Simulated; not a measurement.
A relaxation of cell and atoms of MoS2 built on the CdCl2 prototype with a PAW code, at the level r2SCAN+rVV10. The starting cell comes from a relaxation with PBEsol.

Input (YAML):
```yaml
crystal:
  lattice:
    - [1.5609279073, 0.9012021474, 6.1246451742]
    - [-1.5609279073, 0.9012021474, 6.1246451742]
    - [0.0, -1.8024042949, 6.1246451742]
  atoms:
    - { symbol: Mo, position: [0.0, 0.0, 0.0] }
    - { symbol: S, position: [0.2462990544, 0.2462990544, 0.2462990544] }
    - { symbol: S, position: [0.7537009456, 0.7537009456, 0.7537009456] }
kpoints:
  mp_grid: { grid: [8, 8, 8] }
hamiltonian:
  xc: r2scan
  dispersion: rvv10
scf:
  occupations: { method: fermi_dirac, width: 0.03 }
relax:
  f_tol: 0.01
  cell: {}
  max_steps: 120
```

Command: `dft run input.yaml --threads 2 --pin off --max-ram 2211MiB --backend cpu --events-out ev --progress --plain --runs-dir out`. Wall time 39 s on 2 threads of Arm Neoverse V1, on a shared host; peak host memory 0.57 GiB.

**Question.** Predict the output.

**Answer.** Main lines of the log:
```
Functional definition: r2SCAN+rVV10
Crystal: 3 atoms, lattice volume = 51.694 Å³
Basis set: ecut = 500 eV, 1307 PW (Γ), FFT grids on a1−a3, a2−a3, a3
Bands: 17, of which v1, the nominal top of the filled ones, is band 13 counted from 1 (12 counted from 0)
Symmetry: 12 space group operations
Space group: R-3m (ITA 166)
k-points: 65 of 512
rVV10 density: all electrons in the spheres
SCF iter   1: HF=-6778.674384 eV  Δρ=1.27e-2  dr2=2.20e-1
SCF iter   2: HF=-6778.678210 eV  Δρ=4.73e-3  dr2=1.52e-2
SCF iter   3: HF=-6778.678313 eV  Δρ=2.68e-3  dr2=9.39e-3
SCF iter   4: HF=-6778.677940 eV  Δρ=7.22e-4  dr2=6.14e-4
SCF iter   5: HF=-6778.677957 eV  Δρ=2.77e-4  dr2=9.44e-5
SCF iter   6: HF=-6778.677953 eV  Δρ=5.77e-5  dr2=2.84e-6
SCF iter   7: HF=-6778.677953 eV  Δρ=1.66e-5  dr2=1.71e-7
SCF iter   8: HF=-6778.677953 eV  Δρ=3.23e-6  dr2=4.30e-9
SCF 1 converged in 8 iterations: F = -6778.677953 eV  dr2 = 4.30e-9
relax step 1: F+E_penalty+E_count = -6778.67795304 eV  max|allowed force component| = 1.875e-2 eV/Å  Δτ_max = 0.0000 Å  P = +3.292 GPa  Ω = 51.694 Å³
SCF 2 converged in 6 iterations: F = -6778.693142 eV  dr2 = 1.77e-7
relax step 2: F+E_penalty+E_count = -6778.69314175 eV  max|allowed force component| = 8.706e-2 eV/Å  Δτ_max = 0.0708 Å  P = -1.587 GPa  Ω = 56.112 Å³
SCF 3 converged in 6 iterations: F = -6778.711191 eV  dr2 = 2.26e-7
relax step 3: F+E_penalty+E_count = -6778.71119142 eV  max|allowed force component| = 2.199e-2 eV/Å  Δτ_max = 0.0434 Å  P = -0.160 GPa  Ω = 53.958 Å³
SCF 4 converged in 5 iterations: F = -6778.710376 eV  dr2 = 4.93e-8
relax step 4: F+E_penalty+E_count = -6778.71037575 eV  max|allowed force component| = 1.156e-1 eV/Å  Δτ_max = 0.0052 Å  P = -0.830 GPa  Ω = 53.989 Å³  (rejected)
SCF 5 converged in 9 iterations: F = -6778.711554 eV  dr2 = 5.60e-12
relax step 5: F+E_penalty+E_count = -6778.71155447 eV  max|allowed force component| = 1.350e-3 eV/Å  Δτ_max = 0.0065 Å  P = +0.028 GPa  Ω = 53.663 Å³
SCF 6 converged in 6 iterations: F = -6778.712080 eV  dr2 = 8.88e-12
relax step 6: F+E_penalty+E_count = -6778.71208043 eV  max|allowed force component| = 1.394e-3 eV/Å  Δτ_max = 0.0000 Å  P = +0.030 GPa  Ω = 53.663 Å³  (SCF on a basis re-selected at this cell)
Free energy (F): -6778.712080 eV
Internal energy: -6778.707268 eV  (E = F + TS)
E sigma→0 (E₀):  -6778.709674 eV
Entropy (-TS):   -0.004812 eV (-1.604 meV/atom)
Fermi energy:    10.982152 eV
--- Forces (eV/Å), atoms counted from 1 ---
  atom   1  Mo      0.00000      0.00000      0.00000
  atom   2  S       0.00000      0.00000    -0.00139
  atom   3  S       0.00000      0.00000      0.00139
--- Stress (GPa, compression-positive) ---
        0.029913       0.000000       0.000000
        0.000000       0.029913       0.000000
        0.000000       0.000000       0.029495
  P = ⅓ Tr σ = 0.0298 GPa (0.298 kbar)
--- Relaxed structure (5 steps of the walk, 4 accepted, 1 SCFs on fresh bases) ---
  F+E_penalty+E_count = -6778.71208043 eV   max|allowed force component| = 1.394e-3 eV/Å
  cell:  # Å, volume = 53.6627 Å³
    - [1.596762, 0.921891, 6.075773]
    - [-1.596762, 0.921891, 6.075773]
    - [0.000000, -1.843782, 6.075773]
  atoms:
    - { symbol: Mo, position: [0.000000, 0.000000, 0.000000] }
    - { symbol: S, position: [0.247435, 0.247435, 0.247435] }
    - { symbol: S, position: [0.752565, 0.752565, 0.752565] }
```
Iteration counts and the last digits belong to this one run.

The walk took 5 steps and changed the volume by +3.8 %. The last SCF, on a fresh basis, lies 11.4 meV an atom below the first. At the end: space group R-3m (No. 166), trigonal; conventional cell a = 3.194 Å, c = 18.227 Å, 17.89 Å³ an atom. Mo has 6 S at 2.42 Å; S has 3 Mo at 2.42 Å.

No spin polarisation. The prototype was imposed, so other structures may be more stable.

Overlapping bands make a metal at that level, for which these meshes are coarse; small forces, stresses and energy differences are uncertain. A small overlap in a semilocal functional can be an artefact that a hybrid or GW lifts.
